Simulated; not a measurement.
A crystal relaxed with r2SCAN has space group Cm (No. 8) and a = 13.624 Å, b = 3.830 Å, c = 9.636 Å, β = 94.8°.

| atom | site | x | y | z |
| --- | --- | --- | --- | --- |
| Xx | 2a | 0.0950 | 0.5000 | 0.5996 |
| La | 2a | 0.3277 | 0.0000 | 0.4350 |
| La | 2a | 0.0203 | 0.0000 | 0.8787 |
| La | 2a | 0.2321 | 0.5000 | 0.1061 |
| La | 2a | 0.2897 | 0.0000 | 0.7804 |
| La | 2a | 0.0278 | 0.0000 | 0.2542 |
| O | 2a | 0.1997 | 0.0000 | 0.2681 |
| O | 2a | 0.3472 | 0.5000 | 0.9149 |
| O | 2a | 0.3601 | 0.5000 | 0.2988 |
| O | 2a | 0.0163 | 0.5000 | 0.4172 |
| O | 2a | 0.4751 | 0.0000 | 0.7348 |
| O | 2a | 0.0456 | 0.5000 | 0.0882 |
| O | 2a | 0.1895 | 0.0000 | 0.9617 |
| O | 2a | 0.1174 | 0.0000 | 0.6723 |
| O | 2a | 0.2567 | 0.5000 | 0.5900 |

r2SCAN gives an indirect gap of 4.07 eV, from k = (0.312, -0.323, -1/2) to Y₂; the least direct gap is 4.16 eV at Y₂. With HSE06 the valence top lies at k = (0.312, -0.323, -1/2) and the conduction bottom at Y₂, 5.10 eV higher; the smallest vertical gap, at Y₂, is 5.18 eV. Meshes: r2SCAN 8×8×4, HSE06 4×4×2. r2SCAN's ε∞ is 4.2 along x and y, 4.1 along z.

Problem. Which element is Xx?
A. Y
B. Lu
C. Sc

Solution. C. Xx is Sc: a 15-atom cell of La₅ScO₉ built on the B-type structure (relaxed group Cm). Sc is surrounded by 5 O at 1.98–2.21 Å; La is surrounded by 6 O at 2.27–2.66 Å; La is surrounded by 7 O at 2.38–2.78 Å; La is surrounded by 7 O at 2.41–2.53 Å; La is surrounded by 7 O at 2.30–2.66 Å; La is surrounded by 6 O at 2.34–2.52 Å; O is surrounded by 4 La at 2.27–2.53 Å; O is surrounded by 4 La at 2.41–2.52 Å (further sites aren't listed).

Note: simulated data, non-magnetic, for a generated structure that need not be the stable one.

The runs are scalar-relativistic, without spin-orbit coupling.

Where an edge lies off the special points, it is a point of the mesh or the k point where a search put PBE's edge or least direct gap, reused for the other functionals, whose own edges may lie a little apart.

Coordinates of k points refer to the reciprocal vectors of the primitive cell of the runs.

The meshes of the hybrids are coarse, so their gaps aren't converged to the digits shown.

For a response run the program warns that the ground state's bands aren't all converged, so ε∞ carries an extra error.

Run times: 7 timed runs behind this (inputs of 15 atoms) took 17 s to 3.9 min of wall time each (median 2.2 min), on one NVIDIA H100 GPU, with 2 threads of AMD EPYC 7R13 (Zen 3). For example: r2SCAN single point, 17 s; PBE band structure, 29 s; r2SCAN relaxation, 93 s; HSE06 single point, 2.3 min; PBE relaxation, 3.9 min. Each time covers all that its run computed. The hosts were shared with other jobs. The program was a development build.
